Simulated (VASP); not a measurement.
# InP3 in VASP: density of states with PBE

Aim: the density of states of InP3 with PBE.

Everything below comes from runs of VASP 6.6.1. Logs are shortened: lines on timing, memory, paths and dates and some standing lists are left out, and cuts for length are marked.

**1. Starting point**

The cell holds a slab with vacuum, 8 atoms: a = 5.164 Å, b = 5.205 Å, c = 17.795 Å, α = 90.00°, β = 90.00°, γ = 85.45°.

The cell was built by a generator and needn't be a form met in nature.

**2. Density of states, PBE**

File POSCAR:

```
InP3
1.0
    5.1643130000      0.0000000000      0.0000000000
    0.4130720000      5.1883660000      0.0000000000
    0.0000000000      0.0000000000     17.7948580000
In P
2 6
Direct
    0.2847140000      0.2888320000      0.0827580000
    0.7888240000      0.7596070000      0.2164240000
    0.8200720000      0.7940740000      0.0688790000
    0.2793690000      0.8377480000      0.2447340000
    0.8519110000      0.3000140000      0.2432860000
    0.2523140000      0.2325350000      0.2242500000
    0.2025000000      0.7760380000      0.0610650000
    0.7794430000      0.2232010000      0.0630810000
```

File INCAR.step1:

```
PREC = Accurate
ENCUT = 520
EDIFF = 1E-6
ISMEAR = -1
SIGMA = 0.1
LREAL = False
LASPH = True
NELM = 100
ALGO = Fast
ISIF = 2
LWAVE = False
LCHARG = True
GGA = PE
NBANDS = 38
```

File KPOINTS.step1:

```
Automatic mesh
0
Gamma
  4 4 1
  0.5 0.5 0
```

File INCAR.step2:

```
PREC = Accurate
ENCUT = 520
EDIFF = 1E-6
ISMEAR = 0
SIGMA = 0.1
LREAL = False
LASPH = True
NELM = 100
ALGO = Fast
ISIF = 2
LWAVE = False
LCHARG = False
GGA = PE
LORBIT = 10
NEDOS = 1001
ICHARG = 11
```

File KPOINTS.step2:

```
Automatic mesh
0
Gamma
  6 6 1
```

Potentials or basis: VASP PAW PBE potentials, release 64 (In_d, P).

On the command line:

```
$ cat potpaw_PBE.64/In_d/POTCAR potpaw_PBE.64/P/POTCAR > POTCAR
$ cp INCAR.step1 INCAR
$ cp KPOINTS.step1 KPOINTS
$ mpirun -np 1 vasp_std > vasp.out
$ cp INCAR.step2 INCAR
$ cp KPOINTS.step2 KPOINTS
$ mpirun -np 1 vasp_std > vasp.out
```

OUTCAR:

```text
PREC = Accurate
   ENCUT = 520
   EDIFF = 1E-6
   ISMEAR = 0
   LREAL = False
   LASPH = True
   NELM = 100
   ISIF = 2
   GGA = PE
   LORBIT = 10
   ICHARG = 11

 ion  position               nearest neighbor table
   1  0.285  0.289  0.083-   6 2.54   7 2.57   8 2.57   8 2.68   7 2.76   3 3.43
   2  0.789  0.760  0.216-   5 2.44   3 2.64   4 2.65   4 2.68   5 2.90
   3  0.820  0.794  0.069-   7 1.97   8 2.23   2 2.64   1 3.43
   4  0.279  0.838  0.245-   6 2.08   2 2.65   2 2.68
   5  0.852  0.300  0.243-   6 2.10   2 2.44   2 2.90
   6  0.252  0.233  0.224-   4 2.08   5 2.10   1 2.54
   7  0.203  0.776  0.061-   3 1.97   1 2.57   1 2.76
   8  0.779  0.223  0.063-   3 2.23   1 2.57   1 2.68

  LATTYP: Found a simple monoclinic cell.
 ALAT       =     5.1643130000
 B/A-ratio  =     3.4457357639
 C/A-ratio  =     1.0078365503
 COS(beta)  =    -0.0793639175

  Lattice vectors:

 A1 = (   5.1643130000,   0.0000000000,   0.0000000000)
 A2 = (   0.0000000000,   0.0000000000,  17.7948580000)
 A3 = (  -0.4130720000,  -5.1883660000,   0.0000000000)

Analysis of symmetry for initial positions (statically):
=====================================================================
 Subroutine PRICEL returns:
 Original cell was already a primitive cell.

 Routine SETGRP: Setting up the symmetry group for a
 simple monoclinic supercell.

 Subroutine GETGRP returns: Found  1 space group operations
 (whereof  1 operations were pure point group operations)
 out of a pool of  4 trial point group operations.

The static configuration has the point symmetry C_1 .

Analysis of symmetry for dynamics (positions and initial velocities):
=====================================================================
 Subroutine PRICEL returns:
 Original cell was already a primitive cell.

 Routine SETGRP: Setting up the symmetry group for a
 simple monoclinic supercell.

 Subroutine GETGRP returns: Found  1 space group operations
 (whereof  1 operations were pure point group operations)
 out of a pool of  4 trial point group operations.

The dynamic configuration has the point symmetry C_1 .

 Subroutine INISYM returns: Found  1 space group operations
 (whereof  1 operations are pure point group operations),
 and found     1 'primitive' translations

----------------------------------------------------------------------------------------

                                     Primitive cell

  volume of cell :     476.8016

  direct lattice vectors                    reciprocal lattice vectors
     5.164313000  0.000000000  0.000000000     0.193636598 -0.015416387  0.000000000
     0.413072000  5.188366000  0.000000000     0.000000000  0.192738909  0.000000000
     0.000000000  0.000000000 17.794858000     0.000000000  0.000000000  0.056196009

  length of vectors
     5.164313000  5.204783399 17.794858000     0.194249317  0.192738909  0.056196009

  position of ions in fractional coordinates (direct lattice)
     0.284714000  0.288832000  0.082758000
     0.788824000  0.759607000  0.216424000
     0.820072000  0.794074000  0.068879000
     0.279369000  0.837748000  0.244734000
     0.851911000  0.300014000  0.243286000
     0.252314000  0.232535000  0.224250000
     0.202500000  0.776038000  0.061065000
     0.779443000  0.223201000  0.063081000

  ion indices of the primitive-cell ions
   primitive index   ion index
                 1           1
                 2           2
                 3           3
                 4           4
                 5           5
                 6           6
                 7           7
                 8           8

----------------------------------------------------------------------------------------

 KPOINTS: Automatic mesh

Automatic generation of k-mesh.
 Grid dimensions read from file:
 generate k-points for:    6    6    1

 Generating k-lattice:

  Cartesian coordinates                     Fractional coordinates (reciprocal lattice)
     0.032272766 -0.002569398  0.000000000     0.166666667  0.000000000  0.000000000
     0.000000000  0.032123151  0.000000000     0.000000000  0.166666667  0.000000000
     0.000000000  0.000000000  0.056196009     0.000000000  0.000000000  1.000000000

  Length of vectors
     0.032374886  0.032123151  0.056196009

  Shift w.r.t. Gamma in fractional coordinates (k-lattice)
     0.000000000  0.000000000  0.000000000

 Subroutine IBZKPT returns following result:
 ===========================================

 Found     20 irreducible k-points:

 Following reciprocal coordinates:
            Coordinates               Weight
  0.000000  0.000000  0.000000      1.000000
  0.166667  0.000000  0.000000      2.000000
  0.333333 -0.000000  0.000000      2.000000
  0.500000 -0.000000  0.000000      1.000000
  0.000000  0.166667  0.000000      2.000000
  0.166667  0.166667  0.000000      2.000000
[... 12 lines left out ...]
  0.333333  0.500000  0.000000      2.000000
  0.500000  0.500000  0.000000      1.000000
   k-points           NKPTS =     20   k-points in BZ     NKDIM =     20   number of bands    NBANDS=     33
   number of dos      NEDOS =   1001   number of ions     NIONS =      8
   total plane-waves  NPLWV = 224000
   dimension x,y,z NGX =    40 NGY =   40 NGZ =  140
   dimension x,y,z NGXF=    80 NGYF=   80 NGZF=  280
   ions per type =               2   6
   NGX,Y,Z   is equivalent  to a cutoff of  12.88, 12.78, 13.08 a.u.
   NGXF,Y,Z  is equivalent  to a cutoff of  25.75, 25.55, 26.16 a.u.
 SYSTEM =  unknown system
   PREC   = accura    normal or accurate (medium, high low for compatibility)
   ISTART =      0    job   : 0-new  1-cont  2-samecut
   ICHARG =     11    charge: 1-file 2-atom 10-const
   ISPIN  =      1    spin polarized calculation?
   LNONCOLLINEAR =      F non collinear calculations
   LSORBIT =      F    spin-orbit coupling
   LASPH  =      T    aspherical Exc in radial PAW
   ENCUT  =  520.0 eV  38.22 Ry    6.18 a.u.   9.60  9.68 33.09*2*pi/ulx,y,z
   NELM   =    100;   NELMIN=  2; NELMDL=  0     # of ELM steps
   EDIFF  = 0.1E-05   stopping-criterion for ELM
   LREAL  =      F    real-space projection
   EDIFFG = 0.1E-04   stopping-criterion for IOM
   NSW    =      0    number of steps for IOM
   IBRION =     -1    ionic relax: 0-MD 1-quasi-New 2-CG
   NFREE  =      0    steps in history (QN), initial steepest desc. (CG)
   ISIF   =      2    stress and relaxation
   ISYM   =      2    0-nonsym 1-usesym 2-fastsym
   POTIM  = 0.5000    time-step for ionic-motion
   TEBEG  =    0.0;   TEEND  =   0.0 temperature during run
   PSTRESS=    0.0 pullay stress
   NELECT =      56.0000    total number of electrons
   NUPDOWN=      -1.0000    fix difference up-down
   EMIN   =  10.00;   EMAX   =-10.00  energy-range for DOS
   EFERMI =   0.00;   METHOD = LEGACY
   ISMEAR =     0;   SIGMA  =   0.10  broadening in eV -4-tet -1-fermi 0-gaus
   EFERMI_NEDOS =   21; number of points for ismear=-14 and -15
   IALGO  =     68    algorithm
   IMIX   =      4    mixing-type and parameters
     AMIX     =   0.40;   BMIX     =  1.00
     AMIX_MAG =   1.60;   BMIX_MAG =  1.00
  volume/ion in A,a.u.               =      59.60       402.20
  Fermi-wavevector in a.u.,A,eV,Ry     =   0.801724  1.515039  8.745302  0.642762
  Thomas-Fermi vector in A             =   1.909266
   LORBIT       =     10    0 simple, 1 ext, 2 COOP (PROOUT), +10 PAW based schemes
   GGA     = PE    functional components
   LHFCALC =     F    Hartree Fock is set to
   AEXX    =    0.0000 exact exchange contribution
   IVDW    =     0    specifies the selected vdW correction
   LEPSILON=     F    determine dielectric tensor
   LRPA    =     F    only Hartree local field effects (RPA)
 non-spin polarized calculation
 RMM-DIIS sequential band-by-band and
 Gauss-broadening in eV      SIGMA  =   0.10
  energy-cutoff  :      520.00
  volume of cell :      476.80
 maximum number of plane-waves:     12860
 NGX is ok and might be reduce to    40

 number of electron      55.9999994 magnetization

 Free energy of the ion-electron system (eV)
  ---------------------------------------------------
  ext. energy  EPLUGINS =         0.00000000
  ---------------------------------------------------
  free energy    TOTEN  =       -34.16761692 eV

  energy without entropy =      -34.14701248  energy(sigma->0) =      -34.15731470

 E-fermi :  -0.8657     XC(G=0):  -4.1242

 val. band max:       -0.8942988781   @ k =   0.5000   0.3333   0.0000
 cond. band min:      -0.8330056516   @ k =   0.1667   0.0000   0.0000
 fundamental gap:      0.0612932265
 Fermi energy:        -0.8657105633

 k-point     1 :       0.0000    0.0000    0.0000
  band No.  band energies     occupation
      1     -15.7001      2.00000
      2     -15.5596      2.00000
      3     -15.5011      2.00000
      4     -15.4600      2.00000
      5     -15.3354      2.00000
      6     -15.3192      2.00000
[... 25 lines left out ...]
     32       0.9170      0.00000
     33       2.0718      0.00000

 k-point     2 :       0.1667    0.0000    0.0000
  band No.  band energies     occupation
      1     -15.6849      2.00000
      2     -15.5509      2.00000
      3     -15.4969      2.00000
      4     -15.4495      2.00000
      5     -15.3358      2.00000
      6     -15.3208      2.00000
[... 25 lines left out ...]
     32       0.8014      0.00000
     33       2.5221      0.00000
[... 610 lines left out ...]
     32       1.6745      0.00000
     33       2.5245      0.00000

 k-point    20 :       0.5000    0.5000    0.0000
  band No.  band energies     occupation
      1     -15.5700      2.00000
      2     -15.5030      2.00000
      3     -15.4547      2.00000
      4     -15.4073      2.00000
      5     -15.3516      2.00000
      6     -15.3328      2.00000
[... 25 lines left out ...]
     32       1.7634      0.00000
     33       2.0995      0.00000

------------------------ aborting loop because EDIFF is reached ----------------------------------------

  FORCE on cell =-STRESS in cart. coord.  units (eV):
  Direction    XX          YY          ZZ          XY          YZ          ZX
  --------------------------------------------------------------------------------------
  -------------------------------------------------------------------------------------
  Total        9.1435569      5.5001158      3.1426935     -2.3579329     -1.4442007     -0.6267206
  in kB       30.7247293     18.4818195     10.5602677     -7.9232678     -4.8528901     -2.1059443
  external PRESSURE =      19.9222722 kB  Pullay stress =       0.0000000 kB

 VOLUME and BASIS-vectors are now :
 -----------------------------------------------------------------------------
  energy-cutoff  :      520.00
  volume of cell :      476.80
      direct lattice vectors                 reciprocal lattice vectors
     5.164313000  0.000000000  0.000000000     0.193636598 -0.015416387  0.000000000
     0.413072000  5.188366000  0.000000000     0.000000000  0.192738909  0.000000000
     0.000000000  0.000000000 17.794858000     0.000000000  0.000000000  0.056196009

 POSITION                                       TOTAL-FORCE (eV/Angst)
 -----------------------------------------------------------------------------------
      1.58966      1.49857      1.47267         0.383084      0.053960     -0.759614
      4.38751      3.94112      3.85123        -0.673512      1.037098      0.392606
      4.56312      4.11995      1.22569        -2.372008      1.261117     -0.258589
      1.78880      4.34654      4.35501         0.697243     -0.571805      0.187238
      4.52346      1.55658      4.32924        -0.614164     -1.295086      0.237276
      1.39908      1.20648      3.99050         0.370547      0.531680      0.534778
      1.36633      4.02637      1.08664         2.653322     -0.291994     -0.270999
      4.11749      1.15805      1.12252        -0.444512     -0.724970     -0.062696
 -----------------------------------------------------------------------------------
    total drift:                               -0.006042      0.007105      0.002390

  FREE ENERGIE OF THE ION-ELECTRON SYSTEM (eV)
  ---------------------------------------------------
  free  energy   TOTEN  =       -34.1676169154 eV

  energy  without entropy=      -34.1470124844  energy(sigma->0) =      -34.15731470

 total charge

# of ion       s       p       d       tot
------------------------------------------
    1        0.872   0.695   9.900  11.467
    2        0.879   0.669   9.900  11.448
    3        1.081   1.440   0.000   2.521
    4        1.087   1.387   0.000   2.474
    5        1.091   1.394   0.000   2.484
    6        1.069   1.452   0.000   2.521
    7        1.086   1.433   0.000   2.519
    8        1.093   1.347   0.000   2.440
--------------------------------------------------
tot          8.258   9.816  19.800  37.875
```

Run time: 4.2 min. Hardware: 1 thread of Intel Xeon 6975P-C (Granite Rapids), shared host; peak memory 0.6 GiB.

What came out:

```
Valence electrons inside the program's atomic spheres : In 11.47, 11.45; P 2.52, 2.47, 2.48, 2.44
```

Levels at points of the mesh, in eV from the Fermi level:
```
           k point  band 24  band 25  band 26  band 27  band 28  band 29  band 30  band 31  band 32  band 33
(0.00, 0.00, 0.00)    -1.92    -1.77    -1.35    -1.28    -1.12    -0.95     0.42     0.76     1.78     2.94
(0.50, 0.00, 0.00)    -2.82    -1.91    -1.62    -1.14    -0.04     0.35     0.73     2.00     2.73     4.01
(0.00, 0.50, 0.00)    -3.03    -1.74    -1.50    -1.27    -0.15     0.24     0.55     1.36     2.02     4.18
(0.50, 0.50, 0.00)    -1.80    -1.15    -0.22     0.10     0.14     0.51     0.56     1.95     2.63     2.97
```

States per cell in windows of 1 eV (zero at the Fermi level; states under -8 eV left out):
```tsv
from (eV)	total	P8_p	P7_p	P5_p	P4_p	P3_p	P6_p
-8.0	1.85	0.02	0.03	0.02	0.02	0.02	0.02
-7.0	1.06	0.03	0.03	0.04	0.03	0.02	0.03
-6.0	2.67	0.10	0.12	0.09	0.08	0.14	0.11
-5.0	3.26	0.14	0.17	0.15	0.16	0.20	0.20
-4.0	4.47	0.18	0.25	0.23	0.21	0.30	0.30
-3.0	4.60	0.23	0.27	0.24	0.24	0.31	0.30
-2.0	4.94	0.36	0.29	0.33	0.35	0.22	0.23
-1.0	2.90	0.22	0.17	0.21	0.21	0.06	0.09
0.0	4.16	0.31	0.30	0.31	0.28	0.14	0.15
1.0	1.81	0.09	0.06	0.05	0.05	0.10	0.07
2.0	2.28	0.08	0.06	0.08	0.10	0.07	0.05
3.0	1.75	0.05	0.05	0.03	0.03	0.07	0.02
4.0	0.10	0.00	0.01	0.00	0.00	0.00	0.00
```
